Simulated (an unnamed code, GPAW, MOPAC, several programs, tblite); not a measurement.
# Many methods on one cell: SrBrI (Janus 1T monolayer)

SrBrI (Janus 1T monolayer), relaxed with r2SCAN in the unnamed code, was computed with several methods. The sheet's in-plane cell has a = 4.681 Å, b = 4.681 Å (γ = 120.0°), and its outermost atoms lie 3.36 Å apart along the normal. Sr has 3 Br at 3.09 Å and 3 I at 3.28 Å; Br has 3 Sr at 3.09 Å; I has 3 Sr at 3.28 Å. No spin polarisation. The prototype was imposed, so other structures may be more stable.

```xyz
3
Lattice="4.6812 0.0000 0.0000 -2.3406 4.0541 0.0000 0.0000 0.0000 31.4003" Properties=species:S:1:pos:R:3 pbc="T T F"
Sr    0.0000    0.0000    9.1242
Br    0.0000    2.7027   10.6160
I     2.3406    1.3514    7.2597
```
The sheet repeats along a and b alone.

Gaps and times are for a single point on this cell. Times are rough, from shared hosts (Arm Neoverse V1), and each method has its own mesh and cell size. PM6 (MOPAC), PM7 (MOPAC), GFN1-xTB (tblite), GFN2-xTB (tblite) treat a cluster of cells at its zone centre, which samples few k points: where these miss a band edge, the gap comes out too large for that reason alone. Gaps from k meshes are read at a limited set of points (mesh, symmetry points, PBE's band edges), so each method's own least gap may be somewhat smaller. xTB and the PM methods were fitted mostly to molecules, and can miss a solid's gap by electronvolts. Minimal bases can be far off for gaps. d marks a direct gap, i an indirect one (no mark: not told apart), a dash a value that wasn't computed or didn't pass its checks.

```csv
method,kind,gap (eV),atoms computed,processor time
PM6 (MOPAC),semi-empirical,8.70,12,
PM7 (MOPAC),semi-empirical,8.19,12,
GFN1-xTB (tblite),tight binding,4.06,12,
GFN2-xTB (tblite),tight binding,5.83,12,
light PBE (260 eV and a coarse mesh),light plane-wave,4.49 d,3,4 s
PBE/single zeta (GPAW),small basis,4.63 d,3,
PBE,semilocal,4.49 d,3,14 s
r2SCAN,semilocal,5.04 i,3,42 s
```

Against r2SCAN (5.04 eV) and with closed or daggered gaps left aside, the nearest gap at the points sampled is that of PBE/single zeta (GPAW) (-0.41 eV) and the farthest that of PM6 (MOPAC) (+3.66 eV). r2SCAN is only a yardstick of convenience: semilocal gaps usually lie below measured ones, which GLLB-SC and hybrids aim to mend.

Runs without a result: GLLB-SC (GPAW) (single point).

Spin-orbit coupling is left out, which matters wherever the heavy atoms make up the band edges.
